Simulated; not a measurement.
An input:

```yaml
crystal:
  lattice:
    - [3.5878584982, 0.0, 0.0]
    - [0.0, 3.5878584982, 0.0]
    - [0.0, 0.0, 3.5878584982]
  atoms:
    - { symbol: Yb, position: [0.0, 0.0, 0.0] }
hamiltonian:
  xc: blyp
  pseudopotentials:
    kind: paw
    paw:
      Yb: "pseudopotentials/Yb.paw"
basis:
  ecutwfc: 420
  fft_grid_basis: typed
kpoints:
  mp_grid: { grid: [10, 10, 10], shift: [0, 0, 0] }
magnetization:
  spin_polarized: false
scf:
  occupations: { method: fermi_dirac, width: 0.1 }
  lower_state_search: "off"
output:
  stress: true
```

Terminal output

```
Engine: dft, x86_64-unknown-linux-gnu
Pseudopotentials: kind: paw
Pseudopotential: Yb, paw, valence charge 24, recommended cutoff 420 eV (normal) 
Functional definition: BLYP
  parameter beta = 0.0042
  parameter a = 0.04918
  parameter b = 0.132
  parameter c = 0.2533
  parameter d = 0.349
  exchange = b88_x(beta = beta)
  correlation = lyp_c(a = a, b = b, c = c, d = d)
Crystal: 1 atoms, lattice volume = 46.186 Å³
Basis set: ecut = 420 eV, 895 PW (Γ), exchange–correlation on 48×48×48 points (8 copies of the dense FFT grid, shifted against one another)
Bands: 16, of which v1, the nominal top of the filled ones, is band 12 counted from 1 (11 counted from 0)
Symmetry: 48 space group operations
Space group: Pm-3m (ITA 221), of the structure as read, at distance tolerance 3.6e-5 Å
k-points: 56 of 1000
Non-local potential: Yb, projectors of the file, l = 0: 3, l = 1: 2, l = 2: 2, l = 3: 3
PAW form: soft (Blöchl's): semilocal exchange-correlation on the pseudo side does not see the compensation charge
PAW frozen core: Yb, regenerated for the run's functional, and the local potential with it (the file was generated under x = pbe(κ = 0.804, μ = 0.2195149727645171), c = pbe(β = 0.06672455060314922))
PAW one-centre angular grid: Yb, 590 points (default); XC on 64 Gauss nodes
Initial density: superposition of atomic densities (neutral atoms: chi_scale 0, normalization atom), corrected by the library's trained network
Initial wavefunctions: pseudopotential atomic-orbital guess
Functional: x = b88, c = lyp
SCF iter   1: F=—  HF=-13817.913138 eV  |F-HF|=—  |Δ(HF+E_count)|=         —  Δρ=8.34e-3  dr2=4.44e-2  ethr=1.77e-3  ⟨swp⟩=5.8  Hψ=4321  notcnv=0
SCF iter   2: F=—  HF=-13817.905919 eV  |F-HF|=—  |Δ(HF+E_count)|=   7.22e-3  Δρ=8.80e-3  dr2=4.58e-2  ethr=1.85e-4  ⟨swp⟩=1.9  Hψ=1846  notcnv=0
SCF iter   3: F=—  HF=-13817.900928 eV  |F-HF|=—  |Δ(HF+E_count)|=   4.99e-3  Δρ=4.38e-3  dr2=1.03e-2  ethr=1.85e-4  ⟨swp⟩=1.0  Hψ=896  notcnv=0
SCF iter   4: F=—  HF=-13817.900276 eV  |F-HF|=—  |Δ(HF+E_count)|=   6.51e-4  Δρ=1.64e-3  dr2=1.06e-3  ethr=4.30e-5  ⟨swp⟩=2.6  Hψ=1428  notcnv=0
SCF iter   5: F=—  HF=-13817.900102 eV  |F-HF|=—  |Δ(HF+E_count)|=   1.74e-4  Δρ=6.92e-4  dr2=2.10e-4  ethr=4.40e-6  ⟨swp⟩=2.1  Hψ=1347  notcnv=0
SCF iter   6: F=—  HF=-13817.900080 eV  |F-HF|=—  |Δ(HF+E_count)|=   2.21e-5  Δρ=9.04e-5  dr2=2.82e-6  ethr=8.75e-7  ⟨swp⟩=2.4  Hψ=1437  notcnv=0
SCF iter   7: F=—  HF=-13817.900081 eV  |F-HF|=—  |Δ(HF+E_count)|=   1.78e-6  Δρ=2.71e-5  dr2=3.41e-7  ethr=1.17e-8  ⟨swp⟩=2.0  Hψ=1462  notcnv=0
SCF iter   8: F=-13817.900081 eV  HF=-13817.900081 eV  |F-HF|=1.34e-8  |Δ(HF+E_count)|=   4.16e-8  Δρ=3.82e-6  dr2=5.07e-9  ethr=4.17e-10  ⟨swp⟩=5.6  Hψ=3785  notcnv=0
SCF 1 converged in 8 iterations: F = -13817.900081 eV  dr2 = 5.07e-9
SCF converged after 8 iterations
Free energy (F): -13817.900081 eV
Harris-Foulkes:  -13817.900081 eV  (|F-HF|=1.34e-8)
Internal energy: -13817.815740 eV  (E = F + TS)
E sigma→0 (E₀):  -13817.857911 eV
Entropy (-TS):   -0.084342 eV (-84.342 meV/atom)
Fermi energy:    8.194095 eV
--- Per-component energies (eV) ---
  E_band       = -64.255413
  E_kinetic    = 350.212648
  E_local      = -6911.380160  (includes V_loc(G=0)·N_el)
  E_nonlocal   = 551.987629
  E_hartree    = 3012.897569
  E_xc         = -158.591763
  E_vxc        = -197.048351  (∫ρ·V_xc dr)
  E_paw        = -7383.410947  (= ΣΔE_a)
  E_vpaw       = 116.170193  (= ΣTr[D̂ρ^β])
  E_aug_tail   = 0.000003  (compensation charges beyond the density's cutoff)
  E_ewald      = -3279.546955
  E_core_change = 0.016237  (= ΣΔE_core)
  E_smearing   = -0.084342  (= −TS)
  E_closure    = 0.000000  (closes the sum)
  Σ components = -13817.900081   (vs F -13817.900081, Δ=0.00e0)
--- Stress (GPa, compression-positive) ---
       -0.519849       0.000000       0.000000
        0.000000      -0.519849       0.000000
        0.000000       0.000000      -0.519849
  P = ⅓ Tr σ = -0.5198 GPa (-5.198 kbar)
```

Cost: the BLYP equation of state behind this needed 0.8 s on 2 threads (processor not recorded). The program was a development build.
